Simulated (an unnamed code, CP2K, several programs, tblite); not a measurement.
Energy against volume for an ordered 8-atom cell of BeZn3Te4 on the zincblende lattice (I-42m), at fixed shape and fractional coordinates, computed by several methods (PBE and r2SCAN, where shown, with plane waves in the unnamed code); the cell shown is that of r2SCAN. With free coordinates or axes held, a curve is too stiff, and on another method's shape its minimum isn't the method's own volume. It is tetragonal, I-42m (No. 121); conventional cell a = 6.002 Å, c = 11.979 Å, 26.97 Å³ an atom. Be has 4 Te at 2.47 Å; Te has 1 Be at 2.47 Å and 3 Zn at 2.64–2.65 Å; Zn has 4 Te at 2.64 Å; Zn has 4 Te at 2.65 Å. (Calculated; spin-unpolarised; the phase may be known or hypothetical.) Energies count from each curve's lowest point; fits are third-order Birch-Murnaghan.

```cif
data_structure
_symmetry_space_group_name_H-M 'I-42m'
_symmetry_Int_Tables_number 121
_cell_length_a 6.0015
_cell_length_b 6.0015
_cell_length_c 11.9787
_cell_angle_alpha 90.000
_cell_angle_beta 90.000
_cell_angle_gamma 90.000
_cell_volume 431.45
loop_
_atom_site_label
_atom_site_type_symbol
_atom_site_symmetry_multiplicity
_atom_site_Wyckoff_symbol
_atom_site_fract_x
_atom_site_fract_y
_atom_site_fract_z
_atom_site_occupancy
Be1 Be 2 a 0.00000 0.00000 0.00000 1
Te1 Te 8 i 0.23678 0.23678 0.11975 1
Zn1 Zn 4 d 0.00000 0.50000 0.25000 1
Zn2 Zn 2 b 0.50000 0.50000 0.00000 1
```

PBE/DZVP (CP2K), on the shape of the cell shown:
```
V (Å³/atom)  E (meV/atom)
     23.730        125.88
     25.348         41.57
     26.966          1.46
     28.584          0.00
     30.202         19.21
```
The points scatter about a smooth fit, so no fit is quoted.

PBE/SZV (CP2K), on the shape of the cell shown:

| V (Å³/atom) | E (meV/atom) |
| --- | --- |
| 23.730 | 325.20 |
| 25.348 | 172.36 |
| 26.966 | 74.13 |
| 28.584 | 23.31 |
| 30.202 | 0.00 |

The lowest point is an end point, so the minimum isn't bracketed.

GFN1-xTB (tblite), on the shape of the cell shown, as a cluster of 64 atoms at the zone centre:
```csv
V (Å³/atom),E (meV/atom)
23.730,125.57
25.348,34.51
26.966,0.00
28.584,5.34
30.202,39.35
```
V₀ = 27.50 Å³ an atom and B₀ = 60 GPa.

Q: r2SCAN, on the shape of its own relaxed cell, gives
```
V (Å³/atom)  E (meV/atom)
     25.348         17.60
     26.157          4.15
     26.966          0.00
     27.775          3.77
     28.584         14.26
```
What equilibrium volume and bulk modulus follow?

A: V₀ = 26.96 Å³ an atom and B₀ = 52 GPa.

GFN2-xTB (tblite), on the shape of the cell shown, as a cluster of 64 atoms at the zone centre:
```tsv
V (Å³/atom)	E (meV/atom)
23.730	238.57
25.348	108.60
26.966	34.20
28.584	1.62
30.202	0.00
```
The lowest point is an end point, so the minimum isn't bracketed.

Wall-clock times, where recorded: r2SCAN single point in the unnamed code (5 runs, 8 atoms), 45 to 50 s each on 2 threads. They ran on Arm Neoverse V1. The hosts were shared, and the unnamed code was a development build.
